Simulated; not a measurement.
# Sr₃Ti₂O₇ under strain — 87Sr NMR of the central transition

Cell: a structure deposited in the COD, relaxed with PBE at fixed cell and then changed (z compressed by 1 %, ions relaxed).

```xyz
12
Lattice="-1.9495 1.9495 10.0980 1.9495 -1.9495 10.0980 1.9495 1.9495 -10.0980" Properties=species:S:1:pos:R:3 pbc="T T T"
Sr    0.0000    0.0000   10.0980
Sr    0.0000    0.0000    6.3698
Sr    0.0000    0.0000   13.8262
Ti    0.0000    0.0000    1.9797
Ti    0.0000    0.0000   18.2163
O     0.0000    0.0000    0.0000
O     0.0000    0.0000    3.9324
O     0.0000    0.0000   16.2636
O     0.0000    1.9495    1.9474
O     1.9495    0.0000    1.9474
O     1.9495    0.0000    8.1506
O     0.0000    1.9495    8.1506
```

Sites (sets of like atoms) are named by element and the number of their first atom in this list.

The numbers come from a DFT calculation (PBE, plane waves and PAW, scalar-relativistic, 420 eV cutoff, Γ-centred 11×11×11 k-points, Fermi–Dirac smearing 0.02 eV).

87Sr has I = 9/2 and Q = 305.0 mb (Pyykkö 2018); at 7.05 T its Larmor frequency is ν₀ = 13.1 MHz. Only the quadrupole interaction is simulated: positions count from each site's isotropic chemical shift, and shift anisotropy, dipolar and J coupling are left out.

Problem. What does the 87Sr spectrum (static powder) show for each site?

Solution. 

```tsv
site	first shell	C_Q (MHz)	η	P_Q (MHz)	δ_QIS (ppm)	breadth (kHz)
Sr1	12 O at 2.76 Å	9.51	0.00	9.51	-737	50.1
Sr2	9 O at 2.44–2.76 Å	-39.2	0.00	39.2	-12515	851
```

δ_QIS = −(ν_Q²/30ν₀²)[I(I+1) − 3/4](1 + η²/3) × 10⁶ ppm with ν_Q = 3|C_Q|/[2I(2I−1)]; it falls as 1/B₀² in ppm, and the breadth as 1/B₀ in kHz.

An axis of threefold or higher order runs through Sr1 and Sr2, so V_zz lies along it and η is zero.

Without spin–orbit coupling (the program notes it for Sr) the gradients can shift by some per cent, and by up to a factor of two, as the program warns.

Cost: the run behind this (12 atoms in its input) took 79 s of wall time on 4 threads of Arm Neoverse V1, with a peak memory of 1.3 GiB. The command was `dft run input.yaml --threads 4 --pin off --max-ram 8192MiB --backend cpu --events-out ev --progress --plain --runs-dir out`. The host was shared, so the time is rough. The program was a development build.
